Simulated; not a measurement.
CsCl (rocksalt), relaxed with r2SCAN: it is cubic, Fm-3m (No. 225); conventional cell a = 7.005 Å, 42.96 Å³ an atom. Around Cs lie 6 Cl at 3.50 Å; around Cl lie 6 Cs at 3.50 Å. One-shot G0W0@PBE on a 4×4×4 mesh (contour deformation, no spin-orbit coupling), from a PBE gap of 4.925 eV over the mesh points (the G0W0 gap is indirect on the mesh); the number N of bands summed and the screening cutoff rise together. The calculation is spin-unpolarised, and the structure need not be a phase that has been made.

```csv
N,cutoff (eV),1000/N,G0W0 gap (eV)
203,100,4.926,7.299
479,180,2.088,7.468
```

Lay a straight line in 1000/N through these rows.
The slope is -0.0595 eV per unit of 1000/N and the intercept 7.592 eV.

Predict the gap at N = 922 (260 eV).
7.592 + (-0.0595) × 1.085 = 7.527 eV; the run gives 7.544 eV, +0.017 eV from the line.

With that run's result added, what limit do the last two rows suggest?
Their slope is (7.544 − 7.468)/(1.085 − 2.088) = -0.0758, which meets 1/N = 0 at 7.63 eV, against 7.592 eV from the first line. The slope steepens, so 1/N isn't yet asymptotic and the true limit probably lies higher still; the k mesh isn't extrapolated.

Spin-orbit coupling is left out.

Timing: 3 timed runs behind this (inputs of 2 atoms) took 6.5 to 12 s of wall time each, on one NVIDIA H100 GPU, with 2 threads of AMD EPYC 7R13 (Zen 3). The hosts were shared with other jobs. The program was a development build.
